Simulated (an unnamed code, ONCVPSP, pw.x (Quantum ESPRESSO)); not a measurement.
Equation-of-state test of one ONCV potential (fluorine)

```json
{"Element": "F (Z = 9)", "Generator": "ONCVPSP 4.0.1.1 (patched build)", "Type": "optimised norm-conserving Vanderbilt (ONCV)", "Functional": "PBE", "Relativity": "scalar-relativistic", "Frozen core": "[He]", "Valence charge": "7", "Reference configuration": "2s2 2p5", "Partial waves": "2s: rc 0.60 bohr, ncon 3, nbas 7, qcut 11.8 1/bohr, local; 2p: rc 1.45 bohr, ncon 3, nbas 8, qcut 8.5 1/bohr, 3 projectors, debl 3.3 Ha; d scattering state at 0.08 Ha: rc 1.45 bohr, ncon 5, nbas 9, qcut 6.1 1/bohr, 3 projectors, debl 3.3 Ha", "Local potential": "the s channel", "Core correction": "Teter function, fcfact 2.9, rcfact 1.4"}
```

Atomic tests: cutoffs needed: 57 Ha and 71 Ha (the cutoffs (Ha) at which the residual kinetic energy of the hardest occupied pseudo-wave falls to 1 and 0.1 mHa per electron); ghost test: no bound ghost flagged; GHOST(+) flags only above 600 eV; largest excitation error: +1529 meV (all-electron minus pseudo) for 2s2 2p2, out of 4 test configurations.

Crystal test: fcc F in pw.x 7.5, no spin, 16³ k-points, Fermi–Dirac smearing 0.01 Ry, cutoffs 165/660 Ry. The reference is all-electron LAPW (unnamed code) with the same functional, mesh and smearing; V0 and B0 come from Birch–Murnaghan fits to the pressures at five volumes. Errors are pseudo minus all-electron; Δ is the rms difference of the E(V) curves that follow from these fits, minima aligned, over ±6 % about the mean V0. Mesh and smearing are coarse, so the numbers serve the comparison and aren't converged zero-temperature values; the lattice is a test structure that the element need not adopt.

All-electron: a0 = 3.468 Å (V0 = 10.43 Å³/atom), B0 = 43.0 GPa.

Problem. How far does the potential miss the all-electron equation of state?

Solution. mean pressure error (GPa): -0.31; a0 (Å): 3.460; a0 error (%): -0.23; B0 error (%): +2.5; Δ (meV/atom): 0.7.

```csv
V (Å³/atom),P all-electron (GPa),P pseudo (GPa)
9.902,2.59,2.24
10.162,1.20,0.88
10.423,0.02,-0.29
10.684,-0.97,-1.26
10.944,-1.80,-2.08
```

Problem. At the middle volume, how do free energy and pressure move when the wave cutoff is lowered (ecutrho kept at four times it)?

Solution.

| cutoff (Ry) | shift of F (meV/atom) | shift of P (GPa) |
| --- | --- | --- |
| 74 | +903.0 | -39.87 |
| 99 | +172.1 | -12.90 |
| 132 | +8.7 | -1.33 |

The run at the middle volume (145 k-points, 5 iterations) took about 1.9 min on one core of a shared host (Neoverse-N1, 64 threads, 124 GiB, load 55).
